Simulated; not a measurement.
All numbers below come from DFT PBE, scalar-relativistic, plane waves, PAW. Settings: cutoff 420 eV, Γ-centred meshes spaced at most about 0.3 Å⁻¹, and about 0.25 Å⁻¹ or finer for metals (2π included), Gaussian smearing. No spin polarisation.

All energies are static (0 K, no zero-point motion).

Two forms of Ga3P were relaxed alike.

A.

```cif
data_structure
_symmetry_space_group_name_H-M 'P-4m2'
_symmetry_Int_Tables_number 115
_cell_length_a 3.7282
_cell_length_b 3.7282
_cell_length_c 6.4890
_cell_angle_alpha 90.000
_cell_angle_beta 90.000
_cell_angle_gamma 90.000
_cell_volume 90.19
loop_
_atom_site_label
_atom_site_type_symbol
_atom_site_symmetry_multiplicity
_atom_site_Wyckoff_symbol
_atom_site_fract_x
_atom_site_fract_y
_atom_site_fract_z
_atom_site_occupancy
Ga1 Ga 2 g 0.50000 0.00000 0.77844 1
Ga2 Ga 1 c 0.50000 0.50000 0.50000 1
P1 P 1 a 0.00000 0.00000 0.00000 1
```

B.

```cif
data_structure
_symmetry_space_group_name_H-M 'Pnma'
_symmetry_Int_Tables_number 62
_cell_length_a 6.8285
_cell_length_b 7.4378
_cell_length_c 6.0536
_cell_angle_alpha 90.000
_cell_angle_beta 90.000
_cell_angle_gamma 90.000
_cell_volume 307.46
loop_
_atom_site_label
_atom_site_type_symbol
_atom_site_symmetry_multiplicity
_atom_site_Wyckoff_symbol
_atom_site_fract_x
_atom_site_fract_y
_atom_site_fract_z
_atom_site_occupancy
Ga1 Ga 4 c 0.13818 0.75000 0.26514 1
Ga2 Ga 8 d 0.66000 0.54654 0.63618 1
P1 P 4 c 0.97218 0.75000 0.61957 1
```

Task: Which form is favoured at zero pressure, and by what margin per atom?

Result: A is lower, by 87 meV/atom. A has space group P-4m2 (No. 115), 22.5 Å³/atom and no gap on its mesh; B has space group Pnma (No. 62), 19.2 Å³/atom and no gap. Counting Ga atoms around P (those within 1.25 times the shortest such distance or 1.15 times the sum of covalent radii, 1.27 where that leaves under three), A has P 4 and B has P 5. The lower one is the more open, so pressure narrows the difference. Both come from invented guesses.

Cells relaxed within their symmetry can be saddle points.
